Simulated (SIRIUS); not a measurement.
The system is Zr.

```
CELL_PARAMETERS angstrom
4.29913 0.00000 0.00000
0.00000 4.29913 0.00000
0.00000 0.00000 4.29913
ATOMIC_POSITIONS crystal
Zr 0.50000 0.00000 0.00000
Zr 0.00000 0.50000 0.00000
Zr 0.00000 0.00000 0.50000
```

The cell was built by a generator and needn't be a form met in nature.

Base run:

- Program: SIRIUS 7.10.0
- Functional: PBE
- Potentials or basis: PseudoDojo 0.4.1 PBE standard (scalar relativistic)
- Cutoff: 915 eV
- Density cutoff: 3659 eV
- k mesh: 6 × 6 × 6
- Occupations: fermi-dirac, width 0.05 eV
- Spin: no spin polarisation
- Hubbard terms: Zr d U = 4 eV

Its results: band gap on the k mesh none (metal or under the smearing width); pressure 5.8 GPa.

After a change of settings the same cell gave: band gap on the k mesh none (metal or under the smearing width); pressure 31.0 GPa. Which change was it?
A. hubbard terms from Zr d U = 4 eV to none; hubbard projectors from orthogonalised atomic orbitals to none; start of the occupations from the program's own to none
B. hubbard terms from Zr d U = 4 eV to Zr d U = 6 eV
C. hubbard terms from Zr d U = 4 eV to Zr d U = 8 eV

C.

Caveats: U without spin polarisation on a metal has little footing; the U is typed as a test and isn't derived for this compound; the pressure on the cell as given is tens of GPa (some runs).

Wall times with 3 atoms in the input: PBE single point, 66 s; PBE+U single point (4 runs), 1.9 to 5.6 min each. They ran on one thread of Arm Neoverse V2. The times give a sense of scale, and aren't a controlled comparison. The hosts were shared with other jobs, which can slow a run.
